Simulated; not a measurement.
CaSe, CsCl type, relaxed with r2SCAN in a PAW code: it is cubic, Pm-3m (No. 221); conventional cell a = 3.635 Å, 24.01 Å³ an atom. Ca is surrounded by 8 Se at 3.15 Å; Se is surrounded by 8 Ca at 3.15 Å. The cell was then strained (x, y and z are the cube axes), with the atoms relaxed again; stress is positive in compression. Simulation only: spin-unpolarised, and no claim that this is the phase found in nature.

- Isotropic +1.65 % on every length: the pressure changes by -2.43 GPa, and the HSE06 gap (M) goes from 1.540 to 1.604 eV.
- Epitaxial strain of +0.45 % in the (001) plane: the free normal strain is +0.01 % and the in-plane stress changes by -0.73 GPa.

What bulk modulus does the isotropic step give?
Δ ln V = 3 ln(1.0165) = +0.0491, so B ≈ −ΔP/Δ ln V = 49 GPa.

Give the volume deformation potential of that gap and its pressure coefficient.
a_V = ΔE_g/Δ ln V = (+0.064)/(+0.0491) = +1.30 eV; dE_g/dP = −a_V/B = -26 meV/GPa, with HSE06's gap and r2SCAN's modulus.

What do the film's normal strain and stress say about the elastic constants?
ε⊥/ε∥ = (+0.0001)/(+0.0045) = 0.02, which linear elasticity sets to −2C₁₂/C₁₁. The biaxial modulus is M = −Δσ/ε∥ = 162 GPa.

How much elastic energy does the film store, with 24.01 Å³ an atom?
u = M ε∥² = −Δσ ε∥ = +0.73 × (+0.0045) = 0.0033 GPa, and 1 GPa Å³ is 6.2415 meV: 0.49 meV an atom. The total energies of the two runs differ by 0.56 meV an atom.

The runs are scalar-relativistic, without spin-orbit coupling.

The meshes of the hybrids are coarse, so their gaps aren't converged to the digits shown.

Cost: 9 timed runs behind this (inputs of 2 atoms) took 1.5 to 38 s of wall time each (median 4.3 s), on 2 to 4 threads of Arm Neoverse V2 (where recorded). For example: r2SCAN single point (3 runs), 2.1 to 5.9 s each on 2 to 4 threads; r2SCAN relaxation, 4.3 s on 2 threads; HSE06 single point (2 runs), 33 to 38 s each on 2 to 4 threads. The times give a sense of scale, and aren't a controlled comparison. Some hosts were shared with other jobs. The program was a development build.
